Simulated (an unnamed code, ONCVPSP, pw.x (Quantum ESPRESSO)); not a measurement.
# What a changed setting does to a pw.x run (fcc Si)

Potential: optimised norm-conserving Vanderbilt (ONCV), ONCVPSP 4.0.1.1 (patched build), PBEsol; core [Ne], reference 3s2 3p2; waves: 3s: rc 2.00 bohr, ncon 3, nbas 7, qcut 3.7 1/bohr, 1 projector; 3p: rc 1.88 bohr, ncon 4, nbas 8, qcut 4.3 1/bohr, local; d scattering state at 0.11 Ha: rc 1.94 bohr, ncon 4, nbas 7, qcut 5.1 1/bohr, 2 projectors, debl 0.9 Ha; local part: the p channel; core correction: none.

The reference run (k-mesh 15³, cutoffs 45/180 Ry, Fermi–Dirac 0.01 Ry, mixing_beta 0.4, conv_thr 1e-9, no spin) gives 0.58 GPa at 14.001 Å³/atom, where all-electron LAPW gives 0.43 GPa. This run, with its own iteration cap, changes conv_thr to 1.0, a wrong or extreme entry chosen on purpose.

```
&control
  calculation='scf', prefix='x', pseudo_dir='./', outdir='./tmp', tstress=.true., disk_io='none'
/
&system
  ibrav=0, nat=1, ntyp=1, ecutwfc=45, ecutrho=180, nbnd=9,
  occupations='smearing', smearing='fd', degauss=0.01
/
&electrons
  conv_thr=1, mixing_beta=0.4, electron_maxstep=70
/
ATOMIC_SPECIES
Si 1.0 Si.UPF
CELL_PARAMETERS angstrom
  0.00000000 1.91297673 1.91297673
  1.91297673 0.00000000 1.91297673
  1.91297673 1.91297673 0.00000000
ATOMIC_POSITIONS crystal
Si 0.0000 0.0000 0.0000
K_POINTS automatic
15 15 15 0 0 0
```

```bash
pw.x < Si.scf.in > Si.scf.out
```

How does the run end?

It converges in 1 iterations; the free energy moves by +2.8 meV/atom and the pressure by -3.98 GPa. The result is not a property of the crystal.

```
Message from routine setup:
     using ibrav=0 with symmetry is DISCOURAGED, use correct ibrav instead
     lattice parameter (alat)  =       5.1124  a.u.
     unit-cell volume          =      94.4834 (a.u.)^3
     number of electrons       =         4.00
     number of Kohn-Sham states=            9
     kinetic-energy cutoff     =      45.0000  Ry
     charge density cutoff     =     180.0000  Ry
     scf convergence threshold =      1.0E+00
     Exchange-correlation= PBESOL
     number of k points=   120  Fermi-Dirac smearing, width (Ry)=  0.0100
     iteration #  1     ecut=    45.00 Ry     beta= 0.40
     the Fermi energy is    11.1451 ev
!    total energy              =      -7.86808250 Ry
     estimated scf accuracy    <       0.00431120 Ry
     smearing contrib. (-TS)   =      -0.00195858 Ry
     The total energy is F=E-TS. E is the sum of the following terms:
     one-electron contribution =       4.71157512 Ry
     hartree contribution      =       0.02469140 Ry
     xc contribution           =      -2.45609017 Ry
     ewald contribution        =     -10.14630027 Ry
     convergence has been achieved in   1 iterations
          total   stress  (Ry/bohr**3)                   (kbar)     P=      -33.97
     Message from routine punch:
     Nothing written, as per user request (disk_io='none')
```

The run took about 4.4 s on one core of a shared host (Neoverse-N1, 64 threads, 124 GiB, load 56).

Quantum ESPRESSO was version 7.5.
